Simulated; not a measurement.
# MoTe2: a single-point run

Wanted: a converged single-point run for MoTe2, and a check of what comes out. The structure is shown as the input types it. The cell is built on a prototype (CdCl2 type) and needn't be the phase found in nature.

Method: density functional or hybrid calculation with the settings of its input, plane waves (as first typed).

1 further run of the same task is left out (it didn't finish).

### 1 The starting structure

It takes space group R-3m (No. 166, trigonal). The conventional cell has a = 3.502 Å, b = 3.502 Å, c = 21.206 Å, α = 90.00°, β = 90.00°, γ = 120.00°. Mo (site symmetry -3m) is surrounded by 6 Te at 2.73 Å. Te (site symmetry 3m) has 3 Mo at 2.73 Å as nearest neighbours.

As a file:

```cif
data_structure
_symmetry_space_group_name_H-M 'P 1'
_symmetry_Int_Tables_number 1
_cell_length_a 7.3522
_cell_length_b 7.3522
_cell_length_c 7.3522
_cell_angle_alpha 27.555
_cell_angle_beta 27.555
_cell_angle_gamma 27.555
_cell_volume 75.07
loop_
_atom_site_label
_atom_site_type_symbol
_atom_site_fract_x
_atom_site_fract_y
_atom_site_fract_z
_atom_site_occupancy
Mo1 Mo 0.00000 0.00000 0.00000 1
Te1 Te 0.24656 0.24656 0.24656 1
Te2 Te 0.75344 0.75344 0.75344 1
```

### 2 The run

input.yaml

```yaml
crystal:
  lattice:
    - [1.7509539881, 1.0109137565, 7.0687660021]
    - [-1.7509539881, 1.0109137565, 7.0687660021]
    - [0.0, -2.0218275126, 7.0687660021]
  atoms:
    - { symbol: Mo, position: [0.0, 0.0, 0.0] }
    - { symbol: Te, position: [0.2465646675, 0.2465646675, 0.2465646675] }
    - { symbol: Te, position: [0.7534353325, 0.7534353325, 0.7534353325] }
kpoints:
  mp_grid: { grid: [6, 6, 6] }
hamiltonian:
  xc: pbe
scf:
  occupations: { method: fermi_dirac, width: 0.02 }
  n_extra_bands: 4
  max_iter: 89
output:
  forces: true
  stress: true
  eigenvalues: true
basis:
  ecutwfc: 120
```

Run with:

```bash
$ dft run input.yaml --threads 4 --pin off --max-ram 3686MiB --backend cpu --events-out ev --progress --plain --runs-dir out
```

What happens when this is run?

The program finished normally, with warnings (cutoff below recommended). It gives a pressure of 22 GPa, which is large; a structure far from rest gives such values too, whatever the setting.

The suspect setting: basis.ecutwfc is 120. The basis cutoff is far too low: the plane waves can't represent the orbitals near the cores. The potentials' recommended cutoff is 420 eV.

To check: delete basis.ecutwfc (the default then holds).

Run times: of two timed runs behind this (inputs of 3 atoms), the shorter needed 0.47 s of wall time and the longer 1.1 s, on 4 threads of AMD EPYC 7B13 (Zen 3). Among them: PBE single point, 1.1 s. The hosts were shared with other jobs. The program was a development build.
